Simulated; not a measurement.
**A sheet of SnSe under strain**

A free-standing layer, 4 atoms in a cell of 4.507 × 4.265 Å at 90° (puckered type), 2.86 Å between its outer nuclei, built from a prototype, its stability not tested in these runs. The program: PBE+D3(BJ), PAW, 420 eV, 6×8×1 mesh. It is strained by x per cent equally along both axes, atoms relaxed; y is the tensile stress along x per length. The small cell can't ripple, as a free sheet would under compression.

| x (%) | y (N/m) |
| --- | --- |
| -4.0 | -0.70 |
| -2.0 | -0.18 |
| 0.0 | 0.01 |
| 2.0 | 1.26 |
| 4.0 | 1.75 |
| 7.0 | ? |

Task: Fit y = c1 x + c2 x² to the other rows, give the stiffness, and predict the missing row.

Result: Least squares on the rows shown. y = 0.3170 x + 0.03882 x². The stiffness C11 + C12 is 100 c1 = 32 N/m. The two rows next to zero alone give 36 N/m, the better figure for small strains. With a term in x³ added, the coefficient of x becomes 0.3779, 19 % more, which shows how far this figure hangs on the form. At x = 7.0 the fit asked for gives 4.12 N/m. The run gave 1.94 N/m, so the fit is 2.18 N/m too high, 83 % of the span of the series, against an rms of 0.26 N/m on the fitted rows. The row lies outside the fitted range. With a term in x³ added, a fit to the same known rows predicts 3.01 N/m, which recovers part of the miss; the known rows don't hold the rest.

Wall-clock times with 4 atoms in the input, where recorded: PBE+D3(BJ) relaxation (5 runs), 55 to 76 s each on 2 threads of Intel Xeon 6975P-C (Granite Rapids); PBE+D3(BJ) cell relaxation, 75 s on 2 threads of AMD EPYC 9R45 (Zen 5). The times give a sense of scale, and aren't a controlled comparison. The hosts were shared, and the program was a development build.
